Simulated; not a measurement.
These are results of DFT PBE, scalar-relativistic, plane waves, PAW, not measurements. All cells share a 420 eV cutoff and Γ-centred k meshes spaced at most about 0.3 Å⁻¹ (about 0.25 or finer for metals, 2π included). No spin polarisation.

Each guess is relaxed in cell and atoms at zero pressure, on a coarse mesh first where it starts far from rest and then on a converged one. The steps can't lower the symmetry of the start, but it can rise. Energies are static (0 K, no zero-point motion).

Two unrelaxed guesses for SiP₅:

A.

```
CELL_PARAMETERS angstrom
2.94960 0.00000 0.00000
-1.47480 2.55442 0.00000
0.00000 0.00000 14.33722
ATOMIC_POSITIONS crystal
Si 0.00000 0.00000 0.00000
P 0.66667 0.33333 0.83533
P 0.00000 0.00000 0.66764
P 0.66667 0.33333 0.50000
P 0.00000 0.00000 0.33236
P 0.66667 0.33333 0.16467
```

B.

```
CELL_PARAMETERS angstrom
4.64512 0.00000 0.00000
-2.32256 4.02279 0.00000
0.00000 0.00000 7.13297
ATOMIC_POSITIONS crystal
Si 0.00000 0.00000 0.00000
P 0.50000 0.00000 0.50000
P 0.00000 0.50000 0.50000
P 0.50000 0.50000 0.50000
P 0.00000 0.00000 0.78642
P 0.00000 0.00000 0.21358
```

Task: Where do they end, and which end is lower?

Result: A ends lower, by 272 meV/atom. A: P-6m2 at 18.0 Å³/atom → P-6m2 at 15.1 Å³/atom; B: P6/mmm at 22.2 Å³/atom → P6/mmm at 25.8 Å³/atom. Counting P atoms around Si (those within 1.25 times the shortest such distance or 1.15 times the sum of covalent radii, 1.27 where that leaves under three; the shortest distance is added where it exceeds 1.18 times the sum of covalent radii), the end of A has Si 6 from 2.6 Å and the end of B has Si 2. The end of B holds P–P nets (shortest 2.33 Å); in the end of A the shortest P–P distance is 2.66 Å, near bonding range too. End of A. Conventional cell: a = 2.720 Å, c = 14.105 Å. Si is surrounded by 6 P at 2.60 Å and 6 Si at 2.72 Å; P on a site of symmetry 3m is surrounded by 3 Si at 2.60 Å and 6 P at 2.72 Å; around P on a second site of symmetry 3m lie 9 P at 2.66–2.72 Å; 1 more site not described. End of B. Conventional cell: a = 4.664 Å, c = 8.228 Å. Around Si lie 2 P at 2.10 Å; around P on a site of symmetry mmm lie 4 P at 2.33 Å; P on a site of symmetry 6mm has 1 Si at 2.10 Å.

Ends held by symmetry can be saddle points. Neither end is the lowest form computed: that has space group P-3m1 (No. 164) and lies 0.74 eV/atom below the better end. Even the lowest of the cells shown lies +0.72 eV/atom against the elements. Weakly bound directions are ill-defined at this level, which has no dispersion term (P6/mmm, P-6m2), and this can change margins and order among such cells. In P6/mmm, P-6m2 an odd number of electrons in the primitive cell allows no gap without spin; a larger cell or a magnetic state could open one. Some structure types and database cells were kept out of the candidates from the start, so a known form may be missing.
